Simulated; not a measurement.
Relaxation path: rocksalt SnAs (110), 3 layers

DFT, PBE, PAW with the program's default frozen-core files, scalar-relativistic; a Γ-centred 8×6×1 k mesh, Fermi–Dirac smearing of 0.1 eV, no spin polarisation. The run relaxes the atoms in the fixed cell.

Command: `dft run input.yaml --threads 2 --pin off --max-ram 4096MiB --backend cpu --events-out ev --progress --plain --runs-dir out` It took 56 s on 2 threads of Intel(R) Xeon(R) 6975P-C (Granite Rapids) (shared host), peak memory 0.91 GiB.

```yaml
crystal:
  lattice:
    - [4.1040106766, 0.0, 0.0]
    - [0.0, 5.8039475589, 0.0]
    - [0.0, 0.0, 20.104]
  atoms:
    - { symbol: Sn, position: [0.0, 0.25, 0.3979304945] }
    - { symbol: As, position: [0.0, 0.75, 0.3979304945] }
    - { symbol: Sn, position: [0.5, 0.75, 0.5] }
    - { symbol: As, position: [0.5, 0.25, 0.5] }
    - { symbol: Sn, position: [0.0, 0.25, 0.6020695055] }
    - { symbol: As, position: [0.0, 0.75, 0.6020695055] }
kpoints:
  mp_grid: { grid: [8, 6, 1] }
scf:
  occupations: { method: fermi_dirac, width: 0.1 }
hamiltonian:
  xc: pbe
  pseudopotentials: { kind: paw }
output:
  forces: true
  stress: true
  eigenvalues: true
  write_density: true
  write_potential: true
  elf: true
  volumetric_format: npy
relax:
  f_tol: 0.01
  max_steps: 40
efield:
  axis: 3
  amplitude: 0
  dipole_correction: true
```

Each step lists its free energy a cell above the last geometry, and Cartesian positions (Å) with forces (eV/Å).

The first step:

```
step 1  dF = 74.51 meV
  Sn 0.0000 1.4510 8.0000   0.0000 0.0000 0.3755
  As 0.0000 4.3530 8.0000   0.0000 0.0000 0.3317
  Sn 2.0520 4.3530 10.0520   0.0000 0.0000 0.0000
  As 2.0520 1.4510 10.0520   0.0000 0.0000 0.0000
  Sn 0.0000 1.4510 12.1040   0.0000 0.0000 -0.3755
  As 0.0000 4.3530 12.1040   0.0000 0.0000 -0.3317
```

Spin–orbit coupling is left out, which matters for the heavy atoms.

Q: Where does the relaxation end, and by which steps?

A: After 4 geometries, with a shortest distance of 2.830 Å. The further steps:
```
step 2  dF = 42.23 meV
  Sn 0.0000 1.4510 8.1753   0.0000 0.0000 -0.3866
  As 0.0000 4.3530 8.1598   0.0000 0.0000 -0.2370
  Sn 2.0520 4.3530 10.0520   0.0000 0.0000 0.0000
  As 2.0520 1.4510 10.0520   0.0000 0.0000 0.0000
  Sn 0.0000 1.4510 11.9287   0.0000 0.0000 0.3866
  As 0.0000 4.3530 11.9442   0.0000 0.0000 0.2370
step 3  dF = 0.35 meV
  Sn 0.0000 1.4510 8.0916   0.0000 0.0000 0.0218
  As 0.0000 4.3530 8.0954   0.0000 0.0000 0.0302
  Sn 2.0520 4.3530 10.0520   0.0000 0.0000 0.0000
  As 2.0520 1.4510 10.0520   0.0000 0.0000 0.0000
  Sn 0.0000 1.4510 12.0124   0.0000 0.0000 -0.0218
  As 0.0000 4.3530 12.0086   0.0000 0.0000 -0.0302
step 4  dF = 0.00 meV
  Sn 0.0000 1.4510 8.0964   0.0000 0.0000 0.0003
  As 0.0000 4.3530 8.1025   0.0000 0.0000 0.0041
  Sn 2.0520 4.3530 10.0520   0.0000 0.0000 0.0000
  As 2.0520 1.4510 10.0520   0.0000 0.0000 0.0000
  Sn 0.0000 1.4510 12.0076   0.0000 0.0000 -0.0003
  As 0.0000 4.3530 12.0015   0.0000 0.0000 -0.0041
```
